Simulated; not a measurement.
Method: DFT PBE, scalar-relativistic, plane waves, PAW. Each cell gets a short relaxation within its symmetry: 420 eV, a coarse mesh through Γ, smearing of 0.15 eV, at most 16 steps to 0.08 eV/Å and 0.8 GPa. Magnetic atoms start with parallel moments. Energies are free energies per atom, good to about 0.1 eV/atom between metallic cells, end volumes are rough, and groups of ends are read at 0.1 Å.

The elements of InNiSnSe can share one set of fixed sites in P4/mmm (No. 123) in more than one way. Two unrelaxed cells with guessed sizes:

First order: In on 1d; Ni on 1c; Sn on 1a; Se on 1b.

```
In Ni Sn Se
1.0
     3.66091    0.00000    0.00000
     0.00000    3.66091    0.00000
     0.00000    0.00000    6.83979
In Ni Sn Se
1 1 1 1
Direct
  0.50000 0.50000 0.50000
  0.50000 0.50000 0.00000
  0.00000 0.00000 0.00000
  0.00000 0.00000 0.50000
```

Second order: In on 1a; Ni on 1b; Sn on 1c; Se on 1d.

```
In Ni Sn Se
1.0
     4.41541    0.00000    0.00000
     0.00000    4.41541    0.00000
     0.00000    0.00000    4.85083
In Ni Sn Se
1 1 1 1
Direct
  0.00000 0.00000 0.00000
  0.00000 0.00000 0.50000
  0.50000 0.50000 0.00000
  0.50000 0.50000 0.50000
```

Question: Which choice of sites is favoured after relaxing, and by what margin per atom?

Answer: The first ends lower, by about 0.21 eV/atom. Both keep their space group. The first ends at 22.9 Å³/atom with a = 3.860 Å, c = 6.151 Å. Around In lie 4 Se at 2.73 Å and 2 Ni at 3.08 Å; around Ni lie 4 Sn at 2.73 Å and 2 In at 3.08 Å; Sn has 4 Ni at 2.73 Å and 2 Se at 3.08 Å; around Se lie 4 In at 2.73 Å and 2 Sn at 3.08 Å. The second ends at 23.6 Å³/atom with a = 4.097 Å, c = 5.615 Å. Around In lie 2 Ni at 2.81 Å and 4 Sn at 2.90 Å; Ni has 2 In at 2.81 Å and 4 Se at 2.90 Å; Sn has 2 Se at 2.81 Å and 4 In at 2.90 Å; Se is surrounded by 2 Sn at 2.81 Å and 4 Ni at 2.90 Å.

No Hubbard U is applied to the 3d shell of Ni. Other magnetic orders may lie lower. Both are trial structures, held by their symmetry.

Run times: of two of the runs behind this (PBE cell relaxation; inputs of 4 atoms), the shorter took 64 s of wall time and the longer 1.7 min, on one thread of Intel Xeon at 2.5 GHz (Skylake/Cascade Lake). Launch command: `dft run input.yaml --threads 1 --pin off --max-ram 2560MiB --backend cpu --events-out ev --progress --plain --runs-dir out`. The hosts were shared, so the times are rough. The program was a development build.
